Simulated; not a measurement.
All numbers below come from DFT PBE, scalar-relativistic, plane waves, PAW. Several structures of ZnNi from a search were relaxed, and the powder pattern of one of them was computed from 10° to 70° in 2θ (λ = 1.5406 Å).

Cu Kα1 powder pattern (kinematic, no thermal factors).
```tsv
2θ (°)	relative intensity
44.14	100
64.19	15
```

Question: Which structure gives it?
A.

Space group P4/nmm:1 (No. 129). a = 2.657 Å, b = 2.657 Å, c = 7.061 Å, α = 90.00°, β = 90.00°, γ = 90.00°
| atom | site | symmetry | x | y | z |
| --- | --- | --- | --- | --- | --- |
| Zn | 2c | 4mm | 0.0000 | 0.5000 | 0.8507 |
| Ni | 2c | 4mm | 0.0000 | 0.5000 | 0.3853 |

B.

Space group P4/mmm (No. 123). a = 2.713 Å, b = 2.713 Å, c = 3.280 Å, α = 90.00°, β = 90.00°, γ = 90.00°
```tsv
atom	site	symmetry	x	y	z
Zn	1d	4/mmm	0.5000	0.5000	0.5000
Ni	1a	4/mmm	0.0000	0.0000	0.0000
```

C.

Space group Fd-3m:1 (No. 227). a = 5.799 Å, b = 5.799 Å, c = 5.799 Å, α = 90.00°, β = 90.00°, γ = 90.00°
```json
{"atom": "Zn", "site": "8a", "symmetry": "-43m", "x": "0.2500", "y": "0.2500", "z": "0.2500"}
{"atom": "Ni", "site": "8b", "symmetry": "-43m", "x": "0.0000", "y": "0.0000", "z": "0.5000"}
```

Answer: C. Its strongest line, at 2θ = 44.14°, has d = λ/(2 sin θ) = 2.050 Å and is the (2 2 0) reflection of the conventional Fd-3m cell with a = 5.799 Å. The others have their strongest lines at 42.5° (P4/nmm); 43.2° (P4/mmm). In energy it lies 120 meV/atom above the lowest of those shown.

These are computed cells and needn't be stable.

Cost: 3 of the runs behind this (PBE cell relaxation; inputs of 2 to 4 atoms) needed 24 s to 1.9 min of wall time each, on one thread of Arm Neoverse V1. Launch command: `dft run input.yaml --threads 1 --pin off --max-ram 2560MiB --backend cpu --events-out ev --progress --plain --runs-dir out`. The hosts were shared, so the times are rough. The program was a development build.
